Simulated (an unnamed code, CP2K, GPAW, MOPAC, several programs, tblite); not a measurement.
# MgTe: cheap methods against density-functional theory, part 2 of 3

Aim: run MgTe through methods of unlike cost and see what each gets.

Several programs; a static lattice, no spin polarisation. Earlier steps stand in the parts before.

### Step 4. PBE/SZV (small basis, CP2K 2026.2)

The input, run.inp:

```
&GLOBAL
 PROJECT run
 RUN_TYPE ENERGY_FORCE
 PRINT_LEVEL LOW
&END GLOBAL
&FORCE_EVAL
 METHOD QS
 STRESS_TENSOR ANALYTICAL
 &DFT
  BASIS_SET_FILE_NAME BASIS_MOLOPT
  POTENTIAL_FILE_NAME GTH_POTENTIALS
  &QS
   EXTRAPOLATION USE_GUESS
  &END QS
  &MGRID
   CUTOFF 700
   REL_CUTOFF 50
  &END MGRID
  &XC
   &XC_FUNCTIONAL PBE
   &END XC_FUNCTIONAL
  &END XC
  &KPOINTS
   SCHEME MONKHORST-PACK 5 5 3
   SYMMETRY F
   FULL_GRID F
  &END KPOINTS
  &SCF
   ADDED_MOS 10
   EPS_SCF 1e-6
   MAX_SCF 80
   &DIAGONALIZATION
   &END DIAGONALIZATION
   &MIXING
    METHOD BROYDEN_MIXING
    ALPHA 0.3
   &END MIXING
   &SMEAR
    METHOD FERMI_DIRAC
    ELECTRONIC_TEMPERATURE [K] 232
   &END SMEAR
   &PRINT
    &ITERATION_INFO
    &END ITERATION_INFO
   &END PRINT
  &END SCF
  &PRINT
   &BAND_STRUCTURE
    FILE_NAME bands.bs
    ADDED_MOS 6
    &KPOINT_SET
     UNITS B_VECTOR
     SPECIAL_POINT 0.00000000 0.00000000 0.00000000
     NPOINTS 0
    &END KPOINT_SET
    &KPOINT_SET
     UNITS B_VECTOR
     SPECIAL_POINT 0.50000000 0.00000000 0.00000000
     NPOINTS 0
    &END KPOINT_SET
    &KPOINT_SET
     UNITS B_VECTOR
     SPECIAL_POINT 0.33333333 0.33333333 0.00000000
     NPOINTS 0
    &END KPOINT_SET
    &KPOINT_SET
     UNITS B_VECTOR
     SPECIAL_POINT 0.00000000 0.00000000 0.50000000
     NPOINTS 0
    &END KPOINT_SET
    &KPOINT_SET
     UNITS B_VECTOR
     SPECIAL_POINT 0.50000000 0.00000000 0.50000000
     NPOINTS 0
    &END KPOINT_SET
    &KPOINT_SET
     UNITS B_VECTOR
     SPECIAL_POINT 0.33333333 0.33333333 0.50000000
     NPOINTS 0
    &END KPOINT_SET
    &KPOINT_SET
     UNITS B_VECTOR
     SPECIAL_POINT -0.01041700 0.00520800 0.00000000
     NPOINTS 0
    &END KPOINT_SET
    &KPOINT_SET
     UNITS B_VECTOR
     SPECIAL_POINT 0.25000000 0.00000000 0.00000000
     NPOINTS 0
    &END KPOINT_SET
    &KPOINT_SET
     UNITS B_VECTOR
     SPECIAL_POINT 0.00000000 0.25000000 0.00000000
     NPOINTS 0
    &END KPOINT_SET
    &KPOINT_SET
     UNITS B_VECTOR
     SPECIAL_POINT 0.00000000 0.00000000 0.25000000
     NPOINTS 0
    &END KPOINT_SET
    &KPOINT_SET
     UNITS B_VECTOR
     SPECIAL_POINT 0.25000000 0.25000000 0.00000000
     NPOINTS 0
    &END KPOINT_SET
    &KPOINT_SET
     UNITS B_VECTOR
     SPECIAL_POINT 0.25000000 0.00000000 0.25000000
     NPOINTS 0
    &END KPOINT_SET
    &KPOINT_SET
     UNITS B_VECTOR
     SPECIAL_POINT 0.00000000 0.25000000 0.25000000
     NPOINTS 0
    &END KPOINT_SET
    &KPOINT_SET
     UNITS B_VECTOR
     SPECIAL_POINT 0.25000000 0.25000000 0.25000000
     NPOINTS 0
    &END KPOINT_SET
   &END BAND_STRUCTURE
  &END PRINT
 &END DFT
 &SUBSYS
  &CELL
   A 4.57763564 0.00000000 0.00000000
   B -2.28881782 3.96434876 0.00000000
   C -0.00000000 -0.00000000 7.45508927
  &END CELL
  &COORD
   SCALED
   Mg 0.33333333 0.66666667 -0.00060805
   Mg 0.66666667 0.33333333 0.49939195
   Te 0.33333333 0.66666667 0.37560805
   Te 0.66666667 0.33333333 0.87560805
  &END COORD
  &KIND Mg
   BASIS_SET SZV-MOLOPT-SR-GTH
   POTENTIAL GTH-PBE
  &END KIND
  &KIND Te
   BASIS_SET SZV-MOLOPT-SR-GTH
   POTENTIAL GTH-PBE
  &END KIND
 &END SUBSYS
 &PRINT
  &STRESS_TENSOR
  &END STRESS_TENSOR
  &FORCES
  &END FORCES
 &END PRINT
&END FORCE_EVAL
```

On the command line:

```console
> cp2k.psmp -i run.inp
```

The log of the run, shortened:

```text
[...]
 CP2K| version string:                                       CP2K version 2026.2
[...]
                             - Atoms:                                          4
[...]
                             - Spherical basis functions:                     18
[...]
 Number of electrons:                                                         32
[...]
  *** SCF run converged in    10 steps ***
[...]
  Overlap energy of the core charge distribution:               0.00000000000000
  Self energy of the core charge distribution:               -328.01658434221747
  Core Hamiltonian energy:                                     94.67986571655797
  Hartree energy:                                             111.66255968868022
  Exchange-correlation energy:                                -21.09455612714067
  Electronic entropic energy:                                  -0.00000000000000
  Fermi energy:                                                 0.17310590550604
  Total energy:                                              -142.76871506411996
  Total energy (extrapolated to T->0):                       -142.76871506411996
[...]
 ENERGY| Total FORCE_EVAL ( QS ) energy [hartree]           -142.768715422445240
[...]
```

Hardware: 2 threads of Arm Neoverse V1, shared host.

Gap 1.68 eV; pressure 2.4 GPa.

Further single points at scaled volumes (the reference cell, shape and fractional coordinates held; logs not shown):

```tsv
volume (Å³/atom)	energy (meV/atom, from the lowest)
29.76	143.5
31.79	60.0
33.82	11.6
35.85	0.0
37.88	0.8
```

No fit is made from these points.

### Step 5. coarse PBE (low cutoff and mesh, the unnamed code)

The input, input.yaml:

```yaml
crystal:
  lattice:
    - [4.5776356442, 0.0, 0.0]
    - [-2.2888178221, 3.9643487572, 0.0]
    - [0.0, 0.0, 7.4550892655]
  atoms:
    - { symbol: Mg, position: [0.3333333333, 0.6666666667, -0.0006080517] }
    - { symbol: Mg, position: [0.6666666667, 0.3333333333, 0.4993919483] }
    - { symbol: Te, position: [0.3333333333, 0.6666666667, 0.3756080517] }
    - { symbol: Te, position: [0.6666666667, 0.3333333333, 0.8756080517] }
kpoints:
  mp_grid: { grid: [3, 3, 2] }
  band_path:
    path:
      - [0.0, 0.0, 0.0]
      - [0.5, 0.0, 0.0]
      - [0.3333333333, 0.3333333333, 0.0]
      - [0.0, 0.0, 0.5]
      - [0.5, 0.0, 0.5]
      - [0.3333333333, 0.3333333333, 0.5]
      - [-0.010417, 0.005208, 0.0]
    npoints: 1
hamiltonian:
  xc: pbe
scf:
  occupations: { method: fermi_dirac, width: 0.02 }
  n_extra_bands: 5
output:
  forces: true
  stress: true
  eigenvalues: true
basis:
  ecutwfc: 260
```

On the command line:

```console
> dft run input.yaml --threads 2 --pin off --max-ram 2764MiB --backend cpu --events-out ev --progress --plain --runs-dir out
```

The log of the run:

```text
Warning: basis.ecutwfc = 260 eV is below the records' recommended 420 eV, and the density's cutoff is lower with it unless basis.ecutrho_ratio is high enough to keep the records' density cutoff: compare with a run at a higher cutoff
Warning: RAYON_NUM_THREADS=2 ignored (pool sized by the plan → 2); use --threads N
scf.n_extra_bands = 5 over 26 filled bands (N_el = 52.0): the run solves 31 bands
Engine: dft, aarch64-unknown-linux-gnu
Pseudopotentials: kind: paw
Pseudopotential: Mg, paw, valence charge 10, recommended cutoff 420 eV (normal), Mg.paw
Pseudopotential: Te, paw, valence charge 16, recommended cutoff 420 eV (normal), Te.paw
Functional definition: PBE
  parameter kappa = 0.804
  parameter beta = 0.06672455060314922
  exchange = pbe_x(kappa = kappa, mu = beta*pi^2/3)
  correlation = pbe_c(beta = beta)
Crystal: 4 atoms, lattice volume = 135.290 Å³
Basis set: ecut = 260 eV, 1291 PW (Γ), exchange–correlation on 50×50×80 points (8 copies of the dense FFT grid, shifted against one another)
Bands: 31, of which v1, the nominal top of the filled ones, is band 26 counted from 1 (25 counted from 0)
Symmetry: 12 space group operations
Space group: P63mc (ITA 186), of the structure as read, at distance tolerance 5.1e-5 Å
k-points: 6 of 18
Non-local potential: Mg, projectors of the file, l = 0: 3, l = 1: 2, l = 2: 1
Non-local potential: Te, projectors of the file, l = 0: 2, l = 1: 2, l = 2: 2, l = 3: 2
PAW form: soft (Blöchl's): semilocal exchange-correlation on the pseudo side does not see the compensation charge
PAW one-centre angular grid: Mg, 110 points (default); XC on 64 Gauss nodes
PAW one-centre angular grid: Te, 590 points (default); XC on 64 Gauss nodes
Initial density: superposition of atomic densities (neutral atoms: chi_scale 0, normalization atom), corrected by the library's trained network
Initial wavefunctions: pseudopotential atomic-orbital guess
Functional: x = pbe(κ = 0.804, μ = 0.2195149727645171), c = pbe(β = 0.06672455060314922)
SCF iter   1: F=—  HF=-17809.570066 eV  |F-HF|=—  |Δ(HF+E_count)|=         —  Δρ=6.24e-3  dr2=1.92e-2  ethr=1.77e-3  ⟨swp⟩=7.0  Hψ=917  notcnv=0
preconditioner: auto → Resta (q_TF=auto, 2.326 Å⁻¹)  ε∞=3.4  [insulator: Δε(μ)=2.442 eV  Ē_g=8.307 eV  σ=0.020 eV  W_gap=1.00  n_scr=34 (ndim 8)  ℏωp=12.8 eV  f_vac=0.114  D(μ)=0.00/eV (n_scr^D=0)  ε∞_Penn≈3.4]
SCF iter   2: F=—  HF=-17809.545402 eV  |F-HF|=—  |Δ(HF+E_count)|=   2.47e-2  Δρ=2.44e-3  dr2=2.55e-3  ethr=3.70e-5  ⟨swp⟩=2.3  Hψ=396  notcnv=0  defer=6
SCF iter   3: F=—  HF=-17809.544334 eV  |F-HF|=—  |Δ(HF+E_count)|=   1.07e-3  Δρ=4.92e-4  dr2=2.27e-4  ethr=4.90e-6  ⟨swp⟩=2.0  Hψ=340  notcnv=0  defer=6
SCF iter   4: F=—  HF=-17809.544400 eV  |F-HF|=—  |Δ(HF+E_count)|=   6.62e-5  Δρ=5.37e-5  dr2=4.81e-6  ethr=4.36e-7  ⟨swp⟩=2.0  Hψ=228  notcnv=0  defer=6
SCF iter   5: F=—  HF=-17809.544206 eV  |F-HF|=—  |Δ(HF+E_count)|=   1.94e-4  Δρ=1.75e-5  dr2=6.13e-7  ethr=9.25e-9  ⟨swp⟩=2.0  Hψ=336  notcnv=0  defer=6
SCF iter   6: F=-17809.544207 eV  HF=-17809.544207 eV  |F-HF|=7.58e-8  |Δ(HF+E_count)|=   8.85e-7  Δρ=6.11e-6  dr2=7.52e-8  ethr=1.92e-10  ⟨swp⟩=9.2  Hψ=856  notcnv=0
SCF 1 converged in 6 iterations: F = -17809.544207 eV  dr2 = 7.52e-8
NSCF: frozen V_eff on 7 k-points
SCF converged after 6 iterations
Free energy (F): -17809.544207 eV
Harris-Foulkes:  -17809.544207 eV  (|F-HF|=7.58e-8)
Internal energy: -17809.544207 eV  (E = F + TS)
E sigma→0 (E₀):  -17809.544207 eV
Fermi energy:    5.557682 eV
--- Per-component energies (eV) ---
  E_band       = -1343.771403
  E_kinetic    = 524.019977
  E_local      = -6638.451113  (includes V_loc(G=0)·N_el)
  E_nonlocal   = -432.110093
  E_hartree    = 3157.375704
  E_xc         = -308.338063
  E_vxc        = -285.298210  (∫ρ·V_xc dr)
  E_paw        = -9912.729797  (= ΣΔE_a)
  E_vpaw       = -826.671256  (= ΣTr[D̂ρ^β])
  E_aug_tail   = -0.007508  (compensation charges beyond the density's cutoff)
  E_ewald      = -4199.303311
  E_smearing   = -0.000000  (= −TS)
  E_closure    = 0.000000  (closes the sum)
  Σ components = -17809.544207   (vs F -17809.544207, Δ=0.00e0)
--- Forces (eV/Å), atoms counted from 1 ---
  atom   1  Mg     0.00000000    -0.00000000    -0.00252662
  atom   2  Mg    -0.00000000     0.00000000    -0.00252662
  atom   3  Te    -0.00000000     0.00000000     0.00256296
  atom   4  Te     0.00000000    -0.00000000     0.00256296
  max |Σ_I F_I| component: 7.27e-5 eV/Å
--- Stress (GPa, compression-positive) ---
        1.163700       0.000000       0.000000
        0.000000       1.163700      -0.000000
        0.000000      -0.000000       0.364570
  P = ⅓ Tr σ = 0.8973 GPa (8.973 kbar)
--- Band table (eV; the first three rows and the last of 6) ---
[... 4 lines left out ...]
```

Run time: 1.2 s. Hardware: 2 threads of Arm Neoverse V1, shared host; peak memory 0.28 GiB.

Gap 2.44 eV; pressure 0.9 GPa.

Further single points at scaled volumes (the reference cell, shape and fractional coordinates held; logs not shown):

```tsv
volume (Å³/atom)	energy (meV/atom, from the lowest)
31.12	51.9
32.47	16.5
33.82	11.1
35.18	0.0
36.53	12.5
37.88	16.4
```

No fit is made from these points.

(Continued in part 3 of 3.)
